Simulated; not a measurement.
## Y4P3 single point

Input file of the program:

```yaml
crystal:
  lattice:
    - [-5.743246, 2.829504, 3.042182]
    - [2.738829, -2.692931, 5.682201]
    - [2.873943, 2.832112, 0.002033]
  atoms:
    - { symbol: P, position: [0.041198, 0.485067, 0.571918] }
    - { symbol: P, position: [0.523788, 0.738473, 0.241857] }
    - { symbol: P, position: [0.526939, 0.242117, 0.803918] }
    - { symbol: "Y", position: [0.263778, 0.411945, 0.086727] }
    - { symbol: "Y", position: [0.270415, 0.871173, 0.61207] }
    - { symbol: "Y", position: [0.762095, 0.107966, 0.343836] }
    - { symbol: "Y", position: [0.757972, 0.630711, 0.886322] }
kpoints:
  mp_grid: { grid: [3, 3, 5], shift: [0.5, 0.0, 0.5] }
magnetization:
  spin_polarized: true
scf:
  occupations: { method: fermi_dirac, width: 0.1108 }
  lower_state_search: "off"
  max_iter: 200
hamiltonian:
  pseudopotentials: { kind: paw }
  xc: r2scan
total_charge: 1
basis:
  ecutwfc: 500
  fft_grid_basis: typed
output:
  forces: true
  stress: true
  eigenvalues: true
  bader: true
  populations: true
  elf: true
  write_potential: true
  volumetric_format: npy
  dos:
    e_range: [-12, 8]
    de: 0.05
    projected: { site_lists: { P: [P], "Y": ["Y"] } }
checkpoint:
  read: saved_state
```

The run starts from an earlier solution of this cell. No atom carries over 0.3 μB, and the net moment is 0.15 μB a cell; the state need not be the lowest.

Output (shortened):

```
SCF iter   1: F=-17734.5337 eV  Δρ=5.41e-4  dr2=2.47e-4  dr2_τ=1.26e-4  dr2_m=3.20e-6  M=0.176 μB ∫|m|=0.271 μB
SCF iter   2: F=-17734.5341 eV  Δρ=3.91e-4  dr2=1.27e-4  dr2_τ=1.18e-4  dr2_m=1.53e-6  M=0.175 μB ∫|m|=0.270 μB
SCF iter   3: F=-17734.5342 eV  Δρ=3.80e-5  dr2=1.03e-5  dr2_τ=1.16e-6  dr2_m=2.60e-7  M=0.174 μB ∫|m|=0.267 μB
SCF iter   4: F=-17734.5340 eV  Δρ=2.54e-5  dr2=3.94e-6  dr2_τ=1.65e-7  dr2_m=2.31e-7  M=0.173 μB ∫|m|=0.266 μB
SCF iter   5: F=-17734.5340 eV  Δρ=1.46e-5  dr2=5.55e-7  dr2_τ=8.87e-9  dr2_m=1.87e-7  M=0.172 μB ∫|m|=0.263 μB
SCF iter   6: F=-17734.5340 eV  Δρ=1.21e-5  dr2=3.76e-7  dr2_τ=2.34e-9  dr2_m=1.45e-7  M=0.171 μB ∫|m|=0.261 μB
SCF iter   7: F=-17734.5340 eV  Δρ=9.50e-6  dr2=3.50e-7  dr2_τ=1.44e-9  dr2_m=9.48e-8  M=0.170 μB ∫|m|=0.257 μB
SCF iter   8: F=-17734.5340 eV  Δρ=6.43e-6  dr2=2.28e-7  dr2_τ=1.49e-9  dr2_m=4.66e-8  M=0.167 μB ∫|m|=0.251 μB
SCF iter   9: F=-17734.5340 eV  Δρ=4.45e-6  dr2=1.06e-7  dr2_τ=1.29e-9  dr2_m=2.26e-8  M=0.163 μB ∫|m|=0.243 μB
SCF iter  10: F=-17734.5340 eV  Δρ=3.00e-6  dr2=1.52e-8  dr2_τ=3.13e-10  dr2_m=1.31e-8  M=0.160 μB ∫|m|=0.239 μB
…
SCF iter  17: F=-17734.5340 eV  Δρ=1.41e-6  dr2=3.99e-10  dr2_τ=2.75e-11  dr2_m=2.84e-9  M=0.158 μB ∫|m|=0.239 μB
SCF iter  18: F=-17734.5340 eV  Δρ=1.25e-6  dr2=1.20e-9  dr2_τ=1.92e-11  dr2_m=1.85e-9  M=0.157 μB ∫|m|=0.241 μB
SCF iter  19: F=-17734.5340 eV  Δρ=1.20e-6  dr2=6.10e-10  dr2_τ=1.89e-11  dr2_m=1.94e-9  M=0.158 μB ∫|m|=0.241 μB
SCF iter  20: F=-17734.5340 eV  Δρ=1.00e-6  dr2=8.32e-10  dr2_τ=1.37e-11  dr2_m=1.27e-9  M=0.157 μB ∫|m|=0.243 μB
SCF iter  21: F=-17734.5340 eV  Δρ=1.02e-6  dr2=1.06e-8  dr2_τ=2.08e-11  dr2_m=2.76e-10  M=0.155 μB ∫|m|=0.248 μB  recentre
SCF iter  22: F=-17734.5340 eV  Δρ=1.02e-6  dr2=9.65e-9  dr2_τ=1.94e-11  dr2_m=3.07e-10  M=0.155 μB ∫|m|=0.248 μB
SCF iter  23: F=-17734.5340 eV  Δρ=1.46e-6  dr2=2.14e-8  dr2_τ=4.09e-11  dr2_m=5.50e-10  M=0.154 μB ∫|m|=0.253 μB
SCF iter  24: F=-17734.5340 eV  Δρ=6.05e-7  dr2=3.17e-9  dr2_τ=5.89e-12  dr2_m=2.28e-10  M=0.155 μB ∫|m|=0.251 μB
SCF iter  25: F=-17734.5340 eV  Δρ=5.89e-7  dr2=3.77e-9  dr2_τ=6.49e-12  dr2_m=1.07e-10  M=0.155 μB ∫|m|=0.251 μB
SCF iter  26: F=-17734.5340 eV  Δρ=3.41e-7  dr2=1.32e-9  dr2_τ=2.14e-12  dr2_m=4.29e-11  M=0.155 μB ∫|m|=0.250 μB
Magnetization: 0.1546 μB (29.0773 up, 28.9227 down)
Absolute magnetization: 0.2506 μB (∫|ρ↑−ρ↓|, with the PAW one-centre terms)
Spin contamination: 0.0249 ħ² per cell (⟨S²⟩ above its minimum at these occupations)
Per-site moments (μB) at R_I (Å): [(0.0023, 0.9486), (0.0003, 1.0990), (0.0014, 1.0566), (0.0023, 0.9486), (0.0088, 1.1789), (0.0070, 1.0566), (0.0055, 1.0990)]
Free energy (F): -17734.5340 eV
Harris-Foulkes:  -17734.5340 eV  (|F-HF|=4.07e-10)
Internal energy: -17734.4254 eV  (E = F + TS)
E sigma→0 (E₀):  -17734.4797 eV
Entropy (-TS):   -0.1086 eV (-15.518 meV/atom)
Fermi energy:    8.6256 eV
--- Forces (eV/Å), atoms counted from 1 ---
  atom   1  P      0.0841    -5.7623    -0.4143
  atom   2  P      1.0706    -0.4061     0.8385
  atom   3  P     -0.7511    -1.4470    -0.1512
  atom   4  Y     -0.1351     5.8318    -0.6734
  atom   5  Y     -0.0725     0.1828     0.5328
  atom   6  Y      1.1022     0.7998     0.6648
  atom   7  Y     -1.2982     0.8011    -0.7972
--- Stress (GPa, compression-positive) ---
        1.4681      -0.4367       1.2113
       -0.4367      12.8385      -0.3876
        1.2113      -0.3876       0.8262
  P = ⅓ Tr σ = 5.0443 GPa (50.443 kbar)
--- Löwdin populations: 7 sites ---
  site symbol       q [e]    m [muB]
     0      P      5.4566     0.0029
     1      P      5.4861     0.0021
     2      P      5.5061     0.0035
     3      Y     10.4564     0.0209
     4      Y     10.2293     0.0427
     5      Y     10.3049     0.0406
     6      Y     10.2880     0.0264
  spilling = 0.0047 (of n_electrons = 58.0000)
```

Origin: a cell with a point defect, so it need not be a known compound. Caveats: the k mesh is coarse if the cell is a metal; atoms or cell far from equilibrium; charged cell with a uniform background.

The run behind this (7 atoms in its input) took 5.4 min of wall time on one thread (processor not recorded). The program was a development build.
